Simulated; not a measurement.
The calculation used an electronic-structure code, DFT PBE, scalar-relativistic, plane waves, PAW. All cells share a 420 eV cutoff and Γ-centred k meshes spaced at most about 0.3 Å⁻¹ (about 0.25 or finer for metals, 2π included). Spin is collinear in cells that carry moments; the others ran without spin or lost their moments.

Each guess is relaxed in cell and atoms at zero pressure, on a coarse mesh first where it starts far from rest and then on a converged one. The steps can't lower the symmetry of the start, but it can rise. Energies are static (0 K, no zero-point motion).

Two unrelaxed guesses for Al2MoN3:

A. (collinear spin from parallel moments)

Space group R-3m:H (No. 166). a = 4.829 Å, b = 4.829 Å, c = 11.748 Å, α = 90.00°, β = 90.00°, γ = 120.00°
| atom | site | symmetry | x | y | z |
| --- | --- | --- | --- | --- | --- |
| Al | 6c | 3m | 0.3333 | 0.6667 | 0.2894 |
| Mo | 3a | -3m | 0.0000 | 0.0000 | 0.0000 |
| N | 9d | .2/m | 0.8333 | 0.1667 | 0.1667 |

B. (collinear spin from parallel moments)

Space group P6/mmm (No. 191). a = 5.413 Å, b = 5.413 Å, c = 3.124 Å, α = 90.00°, β = 90.00°, γ = 120.00°
| atom | site | symmetry | x | y | z |
| --- | --- | --- | --- | --- | --- |
| Al | 2d | -6m2 | 0.3333 | 0.6667 | 0.5000 |
| Mo | 1b | 6/mmm | 0.0000 | 0.0000 | 0.5000 |
| N | 3f | mmm | 0.5000 | 0.5000 | 0.0000 |

Problem. Do they relax into the same structure? If not, which is lower?

Solution. No. A ends lower, by 0.48 eV/atom. A: R-3m at 13.2 Å³/atom → R-3m at 11.5 Å³/atom; B: P6/mmm at 13.2 Å³/atom → P6/mmm at 10.3 Å³/atom. Counting N atoms around Al and Mo (those within 1.25 times the shortest such distance or 1.15 times the sum of covalent radii; the shortest distance is added where it is long for a bond), the end of A has Al 3, Mo 6 and the end of B has Al 6, Mo 12 from 2.9 Å. End of A. Conventional cell: a = 5.584 Å, c = 7.644 Å. Al is surrounded by 3 N at 2.05 Å and 1 Mo at 2.54 Å; Mo has 6 N at 2.05 Å and 2 Al at 2.54 Å; N has 2 Al at 2.05 Å and 2 Mo at 2.05 Å. End of B. Conventional cell: a = 5.201 Å, c = 2.638 Å. Al has 6 N at 2.00 Å, 2 Al at 2.64 Å, 3 Mo at 3.00 Å and 3 Al at 3.00 Å; Mo has 2 Mo at 2.64 Å, 12 N at 2.92 Å and 6 Al at 3.00 Å; around N lie 4 Al at 2.00 Å, 6 N at 2.60–2.64 Å and 4 Mo at 2.92 Å.

Ends held by symmetry can be saddle points. The magnetic state reached may not be the lowest. Some structure types and database cells were kept out of the candidates from the start, so a known form may be missing.
